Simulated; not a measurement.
## CaSe (Fm-3m) at 3 levels of theory

One geometry, relaxed with PBE; plane waves with PAW potentials, scalar-relativistic. No spin polarisation. Gaps are the least over mesh and band path; pressure is positive in compression.

```cif
data_structure
_symmetry_space_group_name_H-M 'P 1'
_symmetry_Int_Tables_number 1
_cell_length_a 4.2125
_cell_length_b 4.2125
_cell_length_c 4.2125
_cell_angle_alpha 60.000
_cell_angle_beta 60.000
_cell_angle_gamma 60.000
_cell_volume 52.86
loop_
_atom_site_label
_atom_site_type_symbol
_atom_site_fract_x
_atom_site_fract_y
_atom_site_fract_z
_atom_site_occupancy
Ca1 Ca 0.50000 0.50000 0.50000 1
Se1 Se 0.00000 0.00000 0.00000 1
```

| level | cutoff (eV) | k mesh | gap (eV) | pressure (GPa) |
| --- | --- | --- | --- | --- |
| PBE | 420 | 8×8×8 | 2.08 | 0.0 |

What comes out on the same cell with r2SCAN, LDA?

| level | cutoff (eV) | k mesh | gap (eV) | pressure (GPa) |
| --- | --- | --- | --- | --- |
| r2SCAN | 500 | 8×8×8 | 2.54 | -0.6 |
| LDA | 420 | 8×8×8 | 1.93 | -4.1 |

It comes from a database structure that was distorted and then relaxed.

Wall time of the runs with 2 atoms in the input, where recorded: PBE cell relaxation, 11 s; PBE single point, 32 s; LDA single point, 33 s; r2SCAN single point, 40 s. They ran on one thread of Intel Xeon at 2.5 GHz (Skylake/Cascade Lake). This isn't a like-for-like benchmark. The hosts were shared with other jobs. The program was a development build.
